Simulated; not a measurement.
**Calculated field gradients at the nuclei for CdS at a changed volume**

The cell is a structure deposited in the COD, relaxed with PBE at fixed cell and then changed (volume scaled by 1.02, ions relaxed).

```
Cd S
1.0
     4.17748    0.00000    0.00000
    -2.08874    3.61781    0.00000
     0.00000    0.00000    6.78162
Cd S
2 2
Direct
  0.33333 0.66667 0.99897
  0.66667 0.33333 0.49897
  0.33333 0.66667 0.37603
  0.66667 0.33333 0.87603
```

Sites (sets of like atoms) are named by element and the number of their first atom in this list.

The numbers come from a DFT calculation (PBE, plane waves and PAW, scalar-relativistic, 420 eV cutoff, Γ-centred 12×12×7 k-points, Fermi–Dirac smearing 0.02 eV).

Conventions: |V_zz| ≥ |V_yy| ≥ |V_xx|, η = (V_xx − V_yy)/V_zz, C_Q = eQV_zz/h. ν_Q = 3|C_Q|/[2I(2I − 1)].

S-33: I = 3/2, Q = -69.40 mb. Nuclear quadrupole moments: year-2017 set (Pyykkö).

```tsv
site	atoms (order as listed)	first shell	C_Q (MHz)	η	ν_Q (MHz)
S	3, 4	4 Cd at 2.55–2.56 Å	0.117	0.00	0.059
```

An axis of threefold or higher order runs through S, so V_zz lies along it and η is zero.

Cd has no stable isotope with a ground-state quadrupole moment in the table, so these sites are left out.

Without spin–orbit coupling (the program notes it for Cd) the gradients can shift by some per cent, and by up to a factor of two, as the program warns.

The relaxation (2 steps) took 16 s of wall time (16 s of CPU time) and 0.58 GiB at its peak, on 1 thread of AMD EPYC 9R14 (Zen 4) (x86_64; 16 cores open to the job, memory cap 3.0 GiB, no GPU), a shared host with a load of 0.4 a core.
